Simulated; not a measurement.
# zincblende-structured NiP

The computed numbers are results of r²SCAN, scalar-relativistic (collinear spin) in a plane-wave PAW code at 500 eV, 12×12×12 k-mesh, Gaussian smearing of 0.05 eV; PAW files: the program's generated set soft_2.

```
Ni P
1.0
     0.00000    2.49871    2.49871
     2.49871    0.00000    2.49871
     2.49871    2.49871    0.00000
Ni P
1 1
Direct
  0.00000 0.00000 0.00000
  0.25000 0.25000 0.25000
```

The start was a prototype's sites filled with these elements. The Crystallography Open Database lists the compound in space group Pbca, so this is a trial structure.

```yaml
Space_group: F-43m (No. 216)
Volume: 15.60 Å³/atom
Band_gap: zero (metallic)
Density_of_states_at_the_Fermi_level: 0.73 states/(eV·atom)
Magnetic_state: non-magnetic
Site_spin_moments: none
Bader_charges: Ni 0.16; P -0.16 e
Formation_energy_from_the_elements_0_K_uncorrected: -0.14 eV/atom
Bulk_modulus_Birch–Murnaghan: 128 GPa
Pressure_derivative_B0′: 4.5
```

The calculation's cell holds 23 valence electrons, an odd number. Without magnetic order each band takes two, so one stays part-filled and the crystal must be a metal. (Only strong correlation, outside this picture, could make a Mott insulator of it.)

Time and hardware: 5 of the runs behind this (inputs of 2 atoms) needed 21 to 47 s of wall time each (median 22 s), on 2 threads of Arm Neoverse V2. Launch command: `dft run input.yaml --threads 2 --pin off --max-ram 2662MiB --backend cpu --events-out ev --progress --plain --runs-dir out`. The hosts were shared, so the times are rough. The program was a development build.
